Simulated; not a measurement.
Steps from a short run of molecular dynamics on a 1×1×1 supercell (4 atoms) of CdHgTe2 (ordering on zincblende), relaxed with r2SCAN; forces from r2SCAN in a PAW code, 4×4×4 mesh, Fermi-Dirac smearing of 0.020 eV, a Nosé-Hoover thermostat at fixed volume, set at 100 K. Classical nuclei, no spin polarisation; a few dozen steps show the first response, not equilibrium. The structure comes from a prototype and may be hypothetical.

Cell vectors in Å:
```
 2.3233  1.3414  7.5697
-2.3233  1.3414  7.5697
 0.0000 -2.6827  7.5697
```

Task: At 3 fs the positions in Å are
```
Cd   2.323   1.341   7.577
Hg  -0.002   0.000  11.353
Te  -0.002  -0.002   8.506
Te   0.005   0.003  19.876
```
What are the forces, and how far does the free energy (smearing included) lie above that of step 0, with the atoms on their sites?

Result: 0.0 meV an atom; forces in eV/Å:
```
Cd  -0.008  -0.004  -0.002
Hg   0.018   0.011  -0.022
Te   0.012   0.008   0.004
Te  -0.022  -0.014   0.020
```

Task: At 9 fs the positions in Å are
```
Cd   2.323   1.339   7.575
Hg  -0.005  -0.001  11.351
Te  -0.006  -0.006   8.507
Te   0.014   0.010  19.880
```
What are the forces, and how far does the free energy (smearing included) lie above that of step 0, with the atoms on their sites?

Result: 0.2 meV an atom; forces in eV/Å:
```
Cd  -0.023  -0.013   0.015
Hg   0.054   0.033  -0.011
Te   0.036   0.022   0.004
Te  -0.067  -0.042  -0.007
```

Task: At 15 fs the positions in Å are
```
Cd   2.323   1.337   7.574
Hg  -0.009  -0.002  11.348
Te  -0.009  -0.010   8.507
Te   0.023   0.016  19.884
```
What are the forces, and how far does the free energy (smearing included) lie above that of step 0, with the atoms on their sites?

Result: 0.7 meV an atom; forces in eV/Å:
```
Cd  -0.037  -0.022   0.031
Hg   0.092   0.055   0.000
Te   0.059   0.037   0.003
Te  -0.114  -0.071  -0.034
```

Task: At 27 fs the positions in Å are
```
Cd   2.323   1.333   7.572
Hg  -0.015  -0.003  11.344
Te  -0.016  -0.017   8.509
Te   0.040   0.029  19.892
```
What are the forces, and how far does the free energy (smearing included) lie above that of step 0, with the atoms on their sites?

Result: 2.2 meV an atom; forces in eV/Å:
```
Cd  -0.061  -0.036   0.062
Hg   0.167   0.101   0.018
Te   0.100   0.062   0.001
Te  -0.205  -0.127  -0.082
```

Task: At 30 fs the positions in Å are
```
Cd   2.323   1.332   7.571
Hg  -0.017  -0.003  11.343
Te  -0.017  -0.019   8.509
Te   0.044   0.032  19.894
```
What are the forces, and how far does the free energy (smearing included) lie above that of step 0, with the atoms on their sites?

Result: 2.7 meV an atom; forces in eV/Å:
```
Cd  -0.066  -0.039   0.069
Hg   0.185   0.112   0.022
Te   0.108   0.067   0.001
Te  -0.227  -0.140  -0.092
```

Task: At 42 fs the positions in Å are
```
Cd   2.321   1.328   7.570
Hg  -0.021  -0.003  11.338
Te  -0.023  -0.025   8.510
Te   0.058   0.042  19.901
```
What are the forces, and how far does the free energy (smearing included) lie above that of step 0, with the atoms on their sites?

Result: 4.8 meV an atom; forces in eV/Å:
```
Cd  -0.081  -0.047   0.093
Hg   0.251   0.151   0.038
Te   0.136   0.085  -0.004
Te  -0.307  -0.189  -0.127
```

The r2SCAN dynamics run behind this (4 atoms in its input) took 2.9 min on 4 threads of Arm Neoverse V1, with a peak memory of 0.93 GiB. The command was `dft run input.yaml --threads 4 --pin off --max-ram 3686MiB --backend cpu --events-out ev --progress --plain --runs-dir out`. The host was shared, so the time is rough. The program was a development build.
